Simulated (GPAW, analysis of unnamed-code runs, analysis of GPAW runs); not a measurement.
# Reproducing a measured charge-transition level: bond-centred H in GaP (GPAW), part 2 of 4

Aim: the charge-transition level of the bond-centred H in GaP, to be set beside the measurement. Set-up: PBE, plane waves 300 eV, 32-site cell, PBE lattice, k: the single point 1/4 1/4 1/4 then 2x2x2 shifted, dielectric constants 9.1 and 11.1 (handbook). The model is a cell of 32 host atoms with 1 H put in. The level is the Fermi energy at which two charge states have equal formation energy, after a correction for the images of the charge. This set-up takes another basis size than the usual one.

GPAW 26.7.0; PBE, plane waves 300 eV, 32-site cell, PBE lattice, k: the single point 1/4 1/4 1/4 then 2x2x2 shifted, dielectric constants 9.1 and 11.1 (handbook).

So far: The structure; Relaxation, charge +1.

### Step 2. Relaxation, charge +1 (continued)

Level of this step: GPAW plane-wave PAW DFT, PBE; relaxation of all atoms of a defect supercell (GPAW).

Step by step (22 of 37):

```csv
step,energy less that of the first step (eV)
0,0.0000
2,-0.6818
3,-0.7886
5,-0.8693
7,-0.8841
9,-0.8894
10,-0.8909
12,-0.8934
14,-0.8949
15,-0.8952
17,-0.8958
19,-0.8963
21,-0.8969
22,-0.8972
24,-0.8978
26,-0.8988
27,-0.8991
29,-0.8995
31,-0.9000
33,-0.9006
34,-0.9007
36,-0.9008
```

The atoms that moved most (Å):

```csv
atom,dx,dy,dz,length
H33,0.286,-0.057,-0.072,0.300
Ga7,-0.079,-0.094,0.094,0.155
Ga9,0.085,0.086,0.023,0.123
Ga12,0.066,-0.048,-0.092,0.123
Ga16,-0.029,0.072,-0.086,0.115
P23,-0.059,0.032,0.060,0.090
P22,-0.070,-0.036,-0.032,0.085
P19,0.038,-0.034,0.031,0.059
```

The relaxed structure:

```xyz
33
Lattice="-5.5440 5.5440 -5.5440 5.5440 5.5440 5.5440 5.5440 -5.5440 -5.5440" Properties=species:S:1:pos:R:3 pbc="T T T"
Ga   -0.0367   -0.0267    0.0017
Ga    5.5081   -2.7700   -2.7427
Ga    5.5428   -0.0174   -0.0238
Ga    5.5428    2.7992    2.7914
Ga    2.7563   -2.7592   -5.5534
Ga    2.7887   -0.0171   -2.7762
Ga    2.4281    2.4342    0.3394
Ga    2.7899    5.5515    2.7919
Ga    0.0706    0.0831   -5.5074
Ga   -0.0251    2.7991   -2.7762
Ga   -0.0256    5.5517   -0.0235
Ga    5.6131    2.7370   -2.8488
Ga   -2.7690    2.7662   -5.5531
Ga   -2.7802    5.5155   -2.7410
Ga    2.7764    2.7849   -5.5349
Ga    2.7281    5.6248   -2.8487
P     4.1564   -4.1224   -4.1901
P     4.1443   -1.3905   -1.3786
P     4.1848    1.3432    1.4314
P     4.1450    4.1538    4.1650
P     1.3819   -1.3819   -4.1555
P     1.3356    1.3448   -1.4179
P     1.3368    4.1932    1.4293
P     6.9265    1.3854   -1.3862
P    -1.3924    1.3931   -4.1537
P    -1.3987    4.1530   -1.3778
P     4.1510    1.3845   -4.1608
P     4.3775    4.3880   -1.6112
P    -4.1332    4.1660   -4.1898
P     1.4132    1.4224   -6.9354
P     1.3773    4.1607   -4.1608
P     1.3762    6.9365   -1.3857
H     3.5481    3.5743   -0.7774
```

Neighbours of H33 at the end:

```csv
atom,distance (Å)
P28,1.430
Ga7,1.950
Ga9,3.024
Ga16,3.028
Ga12,3.042
P23,3.185
P19,3.203
P22,3.206
```

First to last step the energy falls by 0.901 eV; the largest move, 0.30 Å, is that of H33. Judged within 0.08 Å, the space group went from P1 to R3m.

### Step 3. Single point, charge +1

The relaxed structure is kept, and the final numbers are taken at the final level and k-points.

This step: GPAW plane-wave PAW DFT, PBE; single point of a defect supercell.

run.py reads:

```python
import numpy as np
from ase.io import read, write
from ase.parallel import parprint, world
from gpaw import GPAW, PW

atoms = read('POSCAR')
calc = GPAW(mode=PW(300),
            xc='PBE',
            kpts={'size': (2, 2, 2), 'gamma': False},
            charge=1,
            occupations={'name': 'fermi-dirac', 'width': 0.01},
            nbands=72,
            convergence={'density': 1e-05, 'bands': 69},
            maxiter=150,
            symmetry={'point_group': False},
            txt='gpaw.txt')
atoms.calc = calc
energy = atoms.get_potential_energy()
forces = atoms.get_forces()
parprint(f'Energy: {energy:.6f} eV, largest force {np.linalg.norm(forces, axis=1).max():.4f} eV/A')
calc.write('gs.gpw')
write('final.xyz', atoms)
for s in range(calc.get_number_of_spins()):
    parprint('Levels (eV), spin', s, calc.get_eigenvalues(kpt=0, spin=s)[-16:].round(3))
field = calc.get_electrostatic_potential()
if world.rank == 0:
    np.save('potential.npy', field)
field = calc.get_pseudo_density()
if world.rank == 0:
    np.save('density.npy', field)
```

POSCAR reads:

```
Ga P  H 
 1.0000000000000000
    -5.5439663038522919    5.5439663038522928   -5.5439663038522866
     5.5439663038522937    5.5439663038522928    5.5439663038522866
     5.5439663038522919   -5.5439663038522919   -5.5439663038522866
 Ga  P   H  
  16  16   1
Direct
 -0.0025658335964480 -0.0057151113956057 -0.0034625877842477
 -0.0024616175950631  0.2469415919877992  0.7441188914033330
[... 4 atom lines left out ...]
  0.1889338945426438  0.4385265794834768  0.1883796559647749
[... 1 atom line left out ...]
  0.5041962165350269  0.0138582714593005  0.5030705964179523
[... 1 atom line left out ...]
  0.5028208952249561  0.4983883953407260 -0.0001924885436729
  0.5037748205755348  0.7530811401394903  0.7631703627166792
[... 3 atom lines left out ...]
  0.7642080512026289  0.7533363004204999  0.5029617943497321
[... 2 atom lines left out ...]
 -0.0079565617073377  0.4985616169924040  0.2483287216308231
[... 2 atom lines left out ...]
  0.2491621682549107  0.2417453383633892  0.2483331390458396
  0.2492760533266074  0.4987455989908679 -0.0083347196695430
[... 4 atom lines left out ...]
  0.5410557298870474  0.7905484854687114  0.5401131438911030
[... 2 atom lines left out ...]
  0.7504957402264281  0.4994574756119899  0.4994630573558724
  0.7505620970510980  0.7497023849354796  0.2490861468693356
  0.3924747754126990  0.6423562824552984  0.3901137608821987
```

Command:

```
$ OMP_NUM_THREADS=1 mpirun -n 4 gpaw python run.py > stdout
```

What it wrote:

```text
__  _  _
 | _ |_)|_||  |
 |__||  | ||/\| - 26.7.0

Input parameters:
  mode=PW(ecut=300.0),
  charge=1,
  convergence={'density': 1e-05, 'bands': 69},
  kpts=MonkhorstPack(size=(2, 2, 2), gamma=False),
  maxiter=150,
  nbands=72,
  occupations=Occupations(name='fermi-dirac', width=0.01),
  symmetry=Symmetry(point_group=False),
  xc=XC(name='PBE')

Diagonalizing LCAO Hamiltonian
Converting LCAO to pw mode

                                P
                              Ga

                                   Ga
                          P
                       Ga      P
                           Ga
                   P           H
                Ga  Ga        Ga Ga
                        P             P
                     Ga            Ga
            P             P  P
                 P         Ga
               Ga           Ga PGa
                      P
                    Ga
                        P  P
                         Ga

Atoms  # Å, Bohr magnetons
|    | symbol |         x |         y |         z |    initial magnetic moments |
|----|--------|-----------|-----------|-----------|-----------------------------|
|  0 |     Ga | -0.036656 | -0.026713 |  0.001737 | ( 0.0000,  0.0000,  0.0000) |
|  1 |     Ga |  5.508053 | -2.769981 | -2.742687 | ( 0.0000,  0.0000,  0.0000) |
|  2 |     Ga |  5.542771 | -0.017429 | -0.023759 | ( 0.0000,  0.0000,  0.0000) |
|  3 |     Ga |  5.542766 |  2.799175 |  2.791361 | ( 0.0000,  0.0000,  0.0000) |
|  4 |     Ga |  2.756254 | -2.759246 | -5.553449 | ( 0.0000,  0.0000,  0.0000) |
|  5 |     Ga |  2.788662 | -0.017125 | -2.776155 | ( 0.0000,  0.0000,  0.0000) |
|  6 |     Ga |  2.428104 |  2.434249 |  0.339363 | ( 0.0000,  0.0000,  0.0000) |
|  7 |     Ga |  2.789873 |  5.551479 |  2.791875 | ( 0.0000,  0.0000,  0.0000) |
|  8 |     Ga |  0.070589 |  0.083070 | -5.507423 | ( 0.0000,  0.0000,  0.0000) |
|  9 |     Ga | -0.025108 |  2.799085 | -2.776247 | ( 0.0000,  0.0000,  0.0000) |
| 10 |     Ga | -0.025641 |  5.551738 | -0.023506 | ( 0.0000,  0.0000,  0.0000) |
| 11 |     Ga |  5.613137 |  2.736976 | -2.848845 | ( 0.0000,  0.0000,  0.0000) |
| 12 |     Ga | -2.769000 |  2.766204 | -5.553070 | ( 0.0000,  0.0000,  0.0000) |
| 13 |     Ga | -2.780222 |  5.515470 | -2.740961 | ( 0.0000,  0.0000,  0.0000) |
| 14 |     Ga |  2.776398 |  2.784929 | -5.534928 | ( 0.0000,  0.0000,  0.0000) |
| 15 |     Ga |  2.728131 |  5.624812 | -2.848676 | ( 0.0000,  0.0000,  0.0000) |
| 16 |      P |  4.156365 | -4.122442 | -4.190141 | ( 0.0000,  0.0000,  0.0000) |
| 17 |      P |  4.144264 | -1.390518 | -1.378608 | ( 0.0000,  0.0000,  0.0000) |
| 18 |      P |  4.184846 |  1.343172 |  1.431394 | ( 0.0000,  0.0000,  0.0000) |
| 19 |      P |  4.145014 |  4.153750 |  4.165049 | ( 0.0000,  0.0000,  0.0000) |
| 20 |      P |  1.381883 | -1.381905 | -4.155450 | ( 0.0000,  0.0000,  0.0000) |
| 21 |      P |  1.335632 |  1.344824 | -1.417869 | ( 0.0000,  0.0000,  0.0000) |
| 22 |      P |  1.336843 |  4.193214 |  1.429258 | ( 0.0000,  0.0000,  0.0000) |
| 23 |      P |  6.926488 |  1.385356 | -1.386196 | ( 0.0000,  0.0000,  0.0000) |
| 24 |      P | -1.392443 |  1.393065 | -4.153746 | ( 0.0000,  0.0000,  0.0000) |
| 25 |      P | -1.398692 |  4.153008 | -1.377798 | ( 0.0000,  0.0000,  0.0000) |
| 26 |      P |  4.151023 |  1.384471 | -4.160804 | ( 0.0000,  0.0000,  0.0000) |
| 27 |      P |  4.377549 |  4.388000 | -1.611190 | ( 0.0000,  0.0000,  0.0000) |
| 28 |      P | -4.133178 |  4.166011 | -4.189762 | ( 0.0000,  0.0000,  0.0000) |
| 29 |      P |  1.413170 |  1.422450 | -6.935424 | ( 0.0000,  0.0000,  0.0000) |
| 30 |      P |  1.377259 |  4.160692 | -4.160754 | ( 0.0000,  0.0000,  0.0000) |
| 31 |      P |  1.376159 |  6.936491 | -1.385691 | ( 0.0000,  0.0000,  0.0000) |
| 32 |      H |  3.548112 |  3.574291 | -0.777443 | ( 0.0000,  0.0000,  0.0000) |

Unit cell  # Å
| periodic |         x |         y |         z |  lengths |     angles |
|----------|-----------|-----------|-----------|----------|------------|
|      yes | -5.543966 |  5.543966 | -5.543966 | 9.602431 | 109.471221 |
|      yes |  5.543966 |  5.543966 |  5.543966 | 9.602431 | 109.471221 |
|      yes |  5.543966 | -5.543966 | -5.543966 | 9.602431 | 109.471221 |

Number of symmetries: 1
Symmetry operations  # r_c * U_cc + t_c -> r_c
|   | kind |            matrix            |
|---|------|------------------------------|
| 0 |  E   |  1, 0, 0,  0, 1, 0,  0, 0, 1 |

BZ-sampling:
  Number of BZ points: 8
  Number of IBZ points: 4

  Monkhorst-Pack size: [2, 2, 2]
  Monkhorst-Pack shift: [0, 0, 0]

K-points  # in reciprocal-cell coordinates
|   |                                coordinates |     weight |
|---|--------------------------------------------|------------|
| 0 | (  0.25000000,  -0.25000000,  -0.25000000) | 0.25000000 |
| 1 | (  0.25000000,  -0.25000000,   0.25000000) | 0.25000000 |
| 2 | (  0.25000000,   0.25000000,  -0.25000000) | 0.25000000 |
| 3 | (  0.25000000,   0.25000000,   0.25000000) | 0.25000000 |

Plane wave coefficients: 8088
Cutoff: 300.0 eV

Spin-components: 1 (collinear spins)
Bands:           72
Projectors:      163
Spin-degeneracy: 2
Datatype:        complex128

Density:
  Valence electrons: 129.0
  Components: 1
[...]
|   4s |  2.000 |      -8.945 |    1.164 |
    |   4p |  1.000 |      -2.580 |    1.164 |
    |    s |        |      18.266 |    1.164 |
    |    p |        |      24.631 |    1.164 |
    |    d |        |       0.000 |    1.164 |

    Using partial waves for Ga as LCAO basis

  P:
    name:    Phosphorus
    Z:       15.0
    valence: 5
    core:    10
    charge:  0.0  # [|e|]
    compensation charges:
      type: gauss
      rc: 0.30  # [Å]
      lmax: 2
    cutoffs:
      filter: 1.69  # [Å]
      core: 1.81  # [Å]
    projectors
    | kind |    occ | energy [eV] | rcut [Å] |
    |------|--------|-------------|----------|
    |   3s |  2.000 |     -13.968 |    0.953 |
    |   3p |  3.000 |      -5.506 |    0.953 |
    |    s |        |      13.244 |    0.953 |
    |    p |        |      21.705 |    0.953 |
    |    d |        |       0.000 |    0.953 |

    Using partial waves for P as LCAO basis

  H:
    name:    Hydrogen
    Z:       1.0
    valence: 1
    core:    0
    charge:  0.0  # [|e|]
    compensation charges:
      type: gauss
      rc: 0.15  # [Å]
      lmax: 2
    cutoffs:
      filter: 0.85  # [Å]
      core: 0.53  # [Å]
    projectors
    | kind |    occ | energy [eV] | rcut [Å] |
    |------|--------|-------------|----------|
    |   1s |  1.000 |      -6.494 |    0.476 |
    |    s |        |      20.717 |    0.476 |
    |    p |        |       0.000 |    0.476 |

    Using partial waves for H as LCAO basis

Reference energy: -995013.853165  # eV

eigensolver:
  PPCG
  Converge bands: 69
  niter=2

density mixing:
  MSR1-Mixer
  Pratt-step length: 0.05
  Maximum mixing coefficient: 0.75
  Old densities: 10
  SVD Regularization: 0.005
  Good broyden scale: 1.0
  Trust region scale: 1.0
  Backstep threshold: 4.0
  History deletion threshold: 6.0
  Fourier metric: weight=20.0, sigma=0.015

occupation numbers:
  Fermi-Dirac:
    width: 0.0100  # eV

poisson solver:
  ecut: 2400.0  # eV
  uniform background charge: 1.0  # electrons

xc functional:
  name: PBE with 2 nearest neighbor stencil

convergence criteria:
- Maximum integral of absolute [dens]ity change: 1e-05 electrons / valence electron
- Maximum [total energy] change in last 3 cyles: 0.0005 eV / valence electron
- Maximum integral of absolute [eigenst]ate change: 4e-08 eV^2 / valence electron
maximum number of iterations: 150

SCF iterations
|iter     | |      energy | eigst |  dens |
|---------|-|-------------|-------|-------|
|iter:   1| | -155.367388 | -0.08 |       |
|iter:   2| | -154.881659 | -1.59 | -0.82 |
|iter:   3| | -152.600118 | -1.57 | -0.86 |
|iter:   4| | -152.306335 | -1.70 | -1.29 |
|iter:   5| | -152.245916 | -2.25 | -1.83 |
|iter:   6| | -152.245363c| -2.91 | -2.18 |
|iter:   7| | -152.246462c| -3.16 | -2.60 |
|iter:   8| | -152.246439c| -3.34 | -3.15 |
|iter:   9| | -152.246418c| -3.49 | -3.55 |
|iter:  10| | -152.246420c| -3.66 | -4.08 |
|iter:  11| | -152.246420c| -3.84 | -4.51 |
|iter:  12| | -152.246420c| -4.04 | -4.98 |
|iter:  13| | -152.246420c| -4.21 | -5.30c|
|iter:  14| | -152.246420c| -4.46 | -5.63c|
|iter:  15| | -152.246420c| -4.64 | -6.25c|
|iter:  16| | -152.246420c| -4.91 | -6.71c|
|iter:  17| | -152.246420c| -5.05 | -7.03c|
|iter:  18| | -152.246420c| -5.31 | -7.41c|
|iter:  19| | -152.246420c| -5.45 | -7.77c|
|iter:  20| | -152.246420c| -5.70 | -8.14c|
|iter:  21| | -152.246420c| -5.82 | -8.48c|
|iter:  22| | -152.246420c| -6.05 | -8.96c|
|iter:  23| | -152.246420c| -6.16 | -9.29c|
|iter:  24| | -152.246420c| -6.35 | -9.67c|
|iter:  25| | -152.246420c| -6.46 |-10.07c|
|iter:  26| | -152.246420c| -6.62 |-10.43c|
|iter:  27| | -152.246420c| -6.73 |-10.77c|
|iter:  28| | -152.246420c| -6.88 |-11.32c|
|iter:  29| | -152.246420c| -6.96 |-11.60c|
|iter:  30| | -152.246420c| -7.12 |-12.03c|
|iter:  31| | -152.246420c| -7.22 |-12.43c|
|iter:  32| | -152.246420c| -7.35 |-12.69c|
|iter:  33| | -152.246420c| -7.45c|-13.08c|

Converged in 33 steps
Energy contributions relative to reference atoms: (reference = -995013.853165)

Energy contributions:
  Kinetic:         285.512689
  Coulomb:        -265.853727
  Zero:              0.009475
  External:          0.000000
  Xc:             -171.914858
  Entropy:          -0.000000
  Spinorbit:         0.000000
  ----------------------------
  Free energy:    -152.246420
  Extrapolated:   -152.246420

dipole moment: (58.725820, -52.430447, -114.718681)  # |e|*Ang

Fermi level: 4.834
Eigenvalues  # (at kpt = [0.250, -0.250, -0.250])
| band index |      eig [eV] | occ [0-2] |
|------------|---------------|-----------|
|          0 |        -7.513 |     2.000 |
|        ... |               |           |
|         56 |         3.225 |     2.000 |
|         57 |         3.282 |     2.000 |
|         58 |         3.305 |     2.000 |
|         59 |         3.339 |     2.000 |
|         60 |         3.347 |     2.000 |
|         61 |         3.469 |     2.000 |
|         62 |         3.797 |     2.000 |
|         63 |         3.827 |     2.000 |
|         64 |         6.001 |     0.000 |
|         65 |         6.470 |     0.000 |
|         66 |         6.748 |     0.000 |
|         67 |         6.943 |     0.000 |
|         68 |         6.991 |     0.000 |
|         69 |         7.034 |     0.000 |
|         70 |         7.158 |     0.000 |
|         71 |         7.233 |     0.000 |

Gap: 2.122 eV
Transition (v -> c):
  (s=0, k=3, n=63, [0.25, 0.25, 0.25]) -> (s=0, k=3, n=64, [0.25, 0.25, 0.25])
No difference between direct/indirect transitions

Forces  # eV/Ang
|        x |        y |        z |
|----------|----------|----------|
|  0.00919 |  0.01117 |  0.00719 |  # Ga   0
|  0.01028 | -0.00729 | -0.00863 |  # Ga   1
| -0.00998 |  0.01384 |  0.00573 |  # Ga   2
| -0.01072 | -0.00614 | -0.01495 |  # Ga   3
| -0.01072 |  0.00399 | -0.00425 |  # Ga   4
| -0.00452 |  0.01106 |  0.00956 |  # Ga   5
|  0.03885 |  0.03936 | -0.03778 |  # Ga   6
| -0.00735 | -0.00957 | -0.01406 |  # Ga   7
| -0.00909 | -0.01800 |  0.00739 |  # Ga   8
|  0.01212 | -0.00512 |  0.01007 |  # Ga   9
[...]
| -0.00215 |  0.02689 |  0.00506 |  # P   28
| -0.00518 | -0.00152 | -0.02940 |  # P   29
|  0.00425 | -0.00079 | -0.00237 |  # P   30
|  0.00591 |  0.00190 |  0.00338 |  # P   31
| -0.09099 | -0.09554 |  0.09060 |  # H   32

# Writing to gs.gpw (mode='')
```

Hardware: 4 MPI ranks of Arm Neoverse V2, shared host.

[end of part 2 of 4]

[Logs are printed without paths, hosts, clocks, repeated set-up lines and the standing remarks that a program may print on its own settings, such as how far it seeks lower states.]

[Hosts, paths, dates, database ids (printed as entryN), source tags and the programs' standing remarks are cut or masked in the printed files.]

[For some hosts the program warned that the k-mesh of the response run may be too coarse for force constants and the static dielectric constant; such warnings are not shown here.]
